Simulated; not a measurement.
**BI3 — ¹²⁷I nuclear quadrupole resonance**

Cell: a structure deposited in the COD whose atoms were relaxed with PBE, the cell held.

```cif
data_BI3
_symmetry_space_group_name_H-M 'P6_3/m'
_symmetry_Int_Tables_number 176
_cell_length_a 6.9909
_cell_length_b 6.9909
_cell_length_c 7.3642
_cell_angle_alpha 90.000
_cell_angle_beta 90.000
_cell_angle_gamma 120.000
loop_
_atom_site_label
_atom_site_type_symbol
_atom_site_symmetry_multiplicity
_atom_site_Wyckoff_symbol
_atom_site_fract_x
_atom_site_fract_y
_atom_site_fract_z
B B 2 c 0.3333 0.6667 0.2500
I I 6 h 0.0398 0.3536 0.2500
```

One atom of each set is listed.

Computed with an electronic-structure code: DFT, r2SCAN, plane waves and PAW, scalar-relativistic, 500 eV cutoff, Γ-centred 5×5×4 k-points, Fermi–Dirac smearing 0.02 eV.

¹²⁷I: I = 5/2, Q = -688.2 mb (year-2017 value). Static lattice, zero field.

Task: Predict the zero-field ¹²⁷I lines of each site.

Result: For I = 5/2 and η = 0 the lines are 3|C_Q|/20 and twice that; η pulls their ratio below 2.

```json
{"site": "I", "atoms": "6", "V_zz (10²¹ V/m²)": "70.4", "C_Q (MHz)": "-1172", "η": "0.47", "line frequencies (MHz)": "214.5, 337.8"}
```

At I V_zz points along its bond to B (within 1°).

Without spin–orbit coupling the gradients at and beside I can be off by some per cent, at some sites by more. With these PAW files V_zz is typically within 2 to 3 % of all-electron values, but misses above 10 % occur on I.

The run took 12 s of wall time (41 s of CPU time) and 1.6 GiB at its peak, on 4 threads of Intel Xeon Platinum 8488C (Sapphire Rapids) (x86_64; 16 cores open to the job, memory cap 8.0 GiB, no GPU), a shared host with a load of 0.4 a core.
